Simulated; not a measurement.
A relaxed cell of Er₂GeSe is given with its symmetry left out. The cell was found from a structure generator's guess, not taken from experiment.

These are results of an electronic-structure code, DFT PBE, scalar-relativistic, plane waves, PAW, and for the lanthanide a 4f-in-core norm-conserving potential, not measurements. Cutoff 770 eV, Γ-centred mesh, Gaussian smearing, no spin polarisation.

```
Er Ge Se
1.0
     4.03007    0.00000    0.00000
     0.00000    4.03007    0.00000
     0.00000    0.00000    6.76297
Er Ge Se
2 1 1
Direct
  0.50000 0.50000 0.50000
  0.50000 0.50000 0.00000
  0.00000 0.00000 0.00000
  0.00000 0.00000 0.50000
```

Energies over the elements count from the elements' standard structures at the same level, with no fitted energy shifts.

Problem. What space group does it have?

Solution. P4/mmm (No. 123). Conventional cell: a = 4.030 Å, c = 6.763 Å. Er on its first site has 4 Se at 2.85 Å and 2 Er at 3.38 Å; Er on its second site has 4 Ge at 2.85 Å and 2 Er at 3.38 Å; Ge has 4 Er at 2.85 Å and 2 Se at 3.38 Å; around Se lie 4 Er at 2.85 Å and 2 Ge at 3.38 Å.

Problem. How far does it lie from the elements in energy?

Solution. −0.57 eV/atom.

Problem. Is it a metal?

Solution. Yes, bands cross the Fermi level on the 12×12×8 mesh.

The last run used a 12×12×8 mesh (in the run's order of axes) for its 4-atom cell and Gaussian smearing of 0.10 eV. The reference form of Se is held partly by dispersion forces, which this level lacks. Symmetry constrained the relaxation, so the result can be a saddle point. Another cell of Er2GeSe relaxed alike, in P4/mmm, lies 0.48 eV/atom lower, so this cell isn't the stable form at this level.

The lanthanide is trivalent by construction, without f bands, f moments or other valences. The reference runs of the other elements, and any phases without the lanthanide, used 420 eV, which shifts energies against them by under 10 meV/atom. The lanthanide's reference is the lowest of its hcp, dhcp and fcc cells.

Wall times with 4 atoms in the input, where recorded: PBE single point, 24 s; PBE cell relaxation (3 runs), 4 to 12 min each. They ran on one thread of Intel Xeon at 2.5 GHz (Skylake/Cascade Lake). Launch command: `dft run input.yaml --threads 1 --pin off --max-ram 2560MiB --backend cpu --events-out ev --progress --plain --runs-dir out`. Each time covers all that its run computed. The hosts were shared with other jobs. The program was a development build.
